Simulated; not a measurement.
All numbers below come from DFT PBE, scalar-relativistic, plane waves, PAW. All cells share a 420 eV cutoff and Γ-centred k meshes spaced at most about 0.3 Å⁻¹ (about 0.25 or finer for metals, 2π included). No spin polarisation.

Temperature and zero-point effects are left out.

Compare these two cells of Si4P, each relaxed at this level.

A.

Space group I4/mmm (No. 139). a = 6.714 Å, b = 6.714 Å, c = 3.345 Å, α = 90.00°, β = 90.00°, γ = 90.00°
```tsv
atom	site	symmetry	x	y	z
Si	8j	m2m.	0.0000	0.2871	0.5000
P	2a	4/mmm	0.0000	0.0000	0.0000
```

B.

Space group Fddd:1 (No. 70). a = 2.614 Å, b = 6.789 Å, c = 34.055 Å, α = 90.00°, β = 90.00°, γ = 90.00°
| atom | site | symmetry | x | y | z |
| --- | --- | --- | --- | --- | --- |
| Si | 16g | ..2 | 0.0000 | 0.0000 | 0.5999 |
| Si | 16g | ..2 | 0.2500 | 0.7500 | 0.9501 |
| P | 8a | 222 | 0.0000 | 0.0000 | 0.0000 |

Question: Which is lower in energy, and by how much?

Answer: B is lower, by 148 meV/atom. A has space group I4/mmm (No. 139), 15.1 Å³/atom and no gap on its mesh; B has space group Fddd (No. 70), 15.1 Å³/atom and no gap. Counting Si atoms around P (those within 1.25 times the shortest such distance or 1.15 times the sum of covalent radii, 1.27 where that leaves under three; a plus sign parts nearer from farther groups), A has P 8 and B has P 4+4. B holds Si–Si nets (shortest 2.49 Å); in A the shortest Si–Si distance is 2.62 Å, near bonding range too. Even the lower one lies +0.26 eV/atom against the reference forms of the elements (uncorrected), so neither is stable at this level. In A, Si has 2 P at 2.55 Å and 7 Si at 2.62–2.86 Å; P is surrounded by 8 Si at 2.55 Å. In B, around Si on its first site lie 6 Si at 2.49–2.61 Å; Si on its second site has 2 P at 2.49 Å and 4 Si at 2.49–2.61 Å; P has 4 Si at 2.49 Å, 2 P at 2.61 Å and 4 Si at 3.10 Å. Origin: A, invented; B, invented, then shaken at random and relaxed again. The lowest form computed isn't among them: it has space group C2/m (No. 12), 15.9 Å³/atom and lies 7 meV/atom below the best shown.

Cells relaxed within their symmetry can be saddle points. Some candidate types were left out of the draw beforehand, so a known form may be missing.
